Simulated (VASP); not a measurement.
# Hf: stacking-fault energies

Hf, P6_3/mmc (no. 194), 6 atoms in the cell. PBE, tilted supercell; PAW potentials Hf_pv (PBE set).

Layers: 6; Slip plane: (0001); Slip vector: 1/3<10-10>.

## Input

INCAR.step1:
```
PREC = Accurate
ENCUT = 330
EDIFF = 1E-7
ISMEAR = 1
SIGMA = 0.15
ALGO = Normal
LREAL = False
LASPH = True
NELM = 100
LWAVE = False
LCHARG = False
IBRION = 2
NSW = 30
ISIF = 3
EDIFFG = -0.005
KPAR = 4
```

INCAR.step2:
```
PREC = Accurate
ENCUT = 280
EDIFF = 1E-6
ISMEAR = 1
SIGMA = 0.15
ALGO = Normal
LREAL = False
LASPH = True
NELM = 100
LWAVE = False
LCHARG = False
KPAR = 4
NCORE = 1
```

INCAR.step3, as INCAR.step2 but for:
```
+ IBRION = 2
+ NSW = 20
+ EDIFFG = -0.02
```

KPOINTS.step1:
```
k-points
0
Gamma
  12 12 7
```

KPOINTS.step2:
```
Automatic mesh
0
Gamma
  15 15 3
  0 0 0
```

POSCAR.step1:
```
Hf
1.0
    3.1967000000      0.0000000000      0.0000000000
   -1.5983500000      2.7684234100      0.0000000000
    0.0000000000      0.0000000000      5.0578000000
Hf
2
Direct
    0.6666666700      0.3333333300      0.7500000000
    0.3333333300      0.6666666700      0.2500000000
```

POSCAR.step2:
```
Hf
1.0
    3.1995177198      0.0000000000      0.0000000000
   -1.5997588599      2.7708636269      0.0000000000
    0.0000000000      0.0000000000     15.1728509166
Hf
6
Direct
    0.6666666700      0.3333333300      0.0833350000
    0.3333333300      0.6666666700      0.2500016670
    0.6666666700      0.3333333300      0.4166683330
    0.3333333300      0.6666666700      0.5833350000
    0.6666666700      0.3333333300      0.7500016670
    0.3333333300      0.6666666700      0.9166683330
```

POSCAR.step3:
```
Hf
1.0
    3.1995177198      0.0000000000      0.0000000000
   -1.5997588599      2.7708636269      0.0000000000
   -0.3999397150     -0.2309053022     15.1728509166
Hf
6
Selective dynamics
Direct
    0.6805558370      0.3402779130      0.0833350000  F F T
    0.3750002740      0.6875001420      0.2500016670  F F T
    0.7361113920      0.3680556910      0.4166683330  F F T
    0.4305558300      0.7152779200      0.5833350000  F F T
    0.7916669480      0.3958334690      0.7500016670  F F T
    0.4861113860      0.7430556980      0.9166683330  F F T
```

POSCAR.step4:
```
Hf
1.0
    3.1995177198      0.0000000000      0.0000000000
   -1.5997588599      2.7708636269      0.0000000000
   -0.7998794299     -0.4618106045     15.1728509166
Hf
6
Selective dynamics
Direct
    0.6944450030      0.3472224970      0.0833350000  F F T
    0.4166672190      0.7083336140      0.2500016670  F F T
    0.8055561140      0.4027780520      0.4166683330  F F T
    0.5277783300      0.7638891700      0.5833350000  F F T
    0.9166672260      0.4583336080      0.7500016670  F F T
    0.6388894410      0.8194447260      0.9166683330  F F T
```

POSCAR.step5:
```
Hf
1.0
    3.1995177198      0.0000000000      0.0000000000
   -1.5997588599      2.7708636269      0.0000000000
   -1.1998191449     -0.6927159067     15.1728509166
Hf
6
Selective dynamics
Direct
    0.7083341700      0.3541670800      0.0833350000  F F T
    0.4583341630      0.7291670870      0.2500016670  F F T
    0.8750008370      0.4375004130      0.4166683330  F F T
    0.6250008300      0.8125004200      0.5833350000  F F T
    0.0416675030      0.5208337470      0.7500016670  F F T
    0.7916674970      0.8958337530      0.9166683330  F F T
```

POSCAR.step6:
```
Hf
1.0
    3.1995177198      0.0000000000      0.0000000000
   -1.5997588599      2.7708636269      0.0000000000
   -1.5997588599     -0.9236212090     15.1728509166
Hf
6
Selective dynamics
Direct
    0.7222233370      0.3611116630      0.0833350000  F F T
    0.5000011080      0.7500005590      0.2500016670  F F T
    0.9444455590      0.4722227740      0.4166683330  F F T
    0.7222233300      0.8611116700      0.5833350000  F F T
    0.1666677810      0.5833338860      0.7500016670  F F T
    0.9444455520      0.9722227810      0.9166683330  F F T
```

Commands (each step's output is kept before the next begins):
```
cat potpaw_PBE.64/Hf_pv/POTCAR > POTCAR
cp INCAR.step1 INCAR
cp KPOINTS.step1 KPOINTS
cp POSCAR.step1 POSCAR
mpirun -np 4 vasp_std > vasp.out
rm WAVECAR CHG
cp INCAR.step2 INCAR
cp KPOINTS.step2 KPOINTS
cp POSCAR.step2 POSCAR
mpirun -np 4 vasp_std > vasp.out
rm WAVECAR CHG
cp INCAR.step3 INCAR
cp POSCAR.step3 POSCAR
mpirun -np 4 vasp_std > vasp.out
rm WAVECAR CHG
cp POSCAR.step4 POSCAR
mpirun -np 4 vasp_std > vasp.out
rm WAVECAR CHG
cp POSCAR.step5 POSCAR
mpirun -np 4 vasp_std > vasp.out
rm WAVECAR CHG
cp POSCAR.step6 POSCAR
mpirun -np 4 vasp_std > vasp.out
```

## Result

- Stable fault (mJ/m²): 323
- Highest of the places run (mJ/m²): 422
- Fault area a cell (Å²): 8.865

Energy along the slip:

| Share of the slip vector | mJ/m² |
|---|---|
| 0.00 | 0 |
| 0.25 | 165 |
| 0.50 | 383 |
| 0.75 | 422 |
| 1.00 | 323 |

Limits: the atoms relax along the third lattice vector alone, which leans a little with the slip; the slip tilts the cell and so moves its k mesh: in metals the stable fault's energy is sure to about 30 mJ/m² alone, so a small one isn't resolved.

VASP 6.6.1 took 1662 s on 4 cores (Intel Xeon Platinum 8488C (Sapphire Rapids)), a shared host.
